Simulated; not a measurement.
Re: energy change per atom and pressure against volume scale

Results calculated with an electronic-structure code, not measured. Plane-wave DFT, scalar-relativistic PAW made under PBE with cores redone for the functional, no dispersion; the given relaxed cell is scaled uniformly, energy at zero smearing counts from the unscaled cell, pressure at the given Fermi-Dirac smearing is positive in compression.

The cell before it is scaled or strained (space group Fm-3m, No. 225):
```
Re
1.0
      0.0000     1.9647     1.9647
      1.9647     0.0000     1.9647
      1.9647     1.9647     0.0000
Re
1
Direct
  0.00000 0.00000 0.00000
```

Settings of every row: spin polarised no; functional RPBE; wave cutoff 420 eV; smearing width 0.1 eV; k mesh 15x15x15.

Atom starting moment: 0 on all atoms.

Limits: all rows lie far from zero pressure; no spin-orbit coupling, which can matter with elements this heavy; the cell comes from a prototype or a list of computed structures and needn't be the stable phase.

| row | volume scale | V (Å³/atom) | energy change per atom (meV) | pressure (GPa) |
| --- | --- | --- | --- | --- |
| 1 | 0.88 | 13.348 | ? | ? |
| 2 | 0.92 | 13.954 | 123.08 | 35.27 |
| 3 | 0.96 | 14.561 | 28.27 | 15.75 |
| 4 | 1.04 | 15.774 | 25.19 | -12.57 |
| 5 | 1.08 | 16.381 | 93.25 | -22.65 |
| 6 | 1.12 | 16.988 | 195.55 | -30.67 |

Question: what energy change per atom and pressure should row 1 give?

Worked fit of energy change per atom. Take u = (V_r/V)^(2/3) − 1 with V_r = 15.774 Å³ an atom, which is twice the finite (Eulerian) strain; such expansions in the strain, on which the Birch-Murnaghan equation of state is built, carry the rest volume and the bulk modulus. The shown rows have u = 0.08516, 0.05479, 0, -0.02486, -0.04823. Least squares give energy change per atom = 24.881 − 1850.729 × u + 35207.03 × u² meV; a straight line predicts inner rows, each left out in turn, worse (root mean square 69 against 1.1 meV). The rows lie off it by 0.48, -0.90, 0.31, 0.60, -0.49 (root mean square 0.59 meV). The withheld row has u = 0.11776, so the fit gives 24.881 − 1850.729 × (0.11776) + 35207.03 × (0.11776)² = 295.17 meV.

The calculation gave 300.49 meV. The fit lies 5.32 meV (1.8 % of the value, 1.9 % of the column's range) below it; its largest miss of a shown row is 0.90 meV. This row lies beyond the range of the fit.

Worked fit of pressure. Take u = (V_r/V)^(2/3) − 1 with V_r = 15.774 Å³ an atom, which is twice the finite (Eulerian) strain; such expansions in the strain, on which the Birch-Murnaghan equation of state is built, carry the rest volume and the bulk modulus. The shown rows have u = 0.08516, 0.05479, 0, -0.02486, -0.04823. Least squares give pressure = −12.596 + 441.704 × u + 1407.49 × u² GPa; a straight line predicts inner rows, each left out in turn, worse (root mean square 2.8 against 0.1 GPa). The rows lie off it by 0.04, -0.08, 0.03, 0.06, -0.04 (root mean square 0.053 GPa). The pressure vanishes at u = 0.0263, or V = 15.17 Å³ an atom, and there the bulk modulus at fixed shape and fractions is B = −V dP/dV = (2/3)(1 + u) dP/du = 353 GPa. The withheld row has u = 0.11776, so the fit gives −12.596 + 441.704 × (0.11776) + 1407.49 × (0.11776)² = 58.94 GPa.

The calculation gave 59.5 GPa. The fit lies 0.56 GPa (0.62 % of the column's range) below it; its largest miss of a shown row is 0.08 GPa. This row lies beyond the range of the fit.

Cost: 7 timed runs behind this (RPBE equation of state) took 0.36 to 0.5 s of wall time each (median 0.39 s), on 2 threads of AMD EPYC 9R45 (Zen 5). The hosts were shared, and the program was a development build.
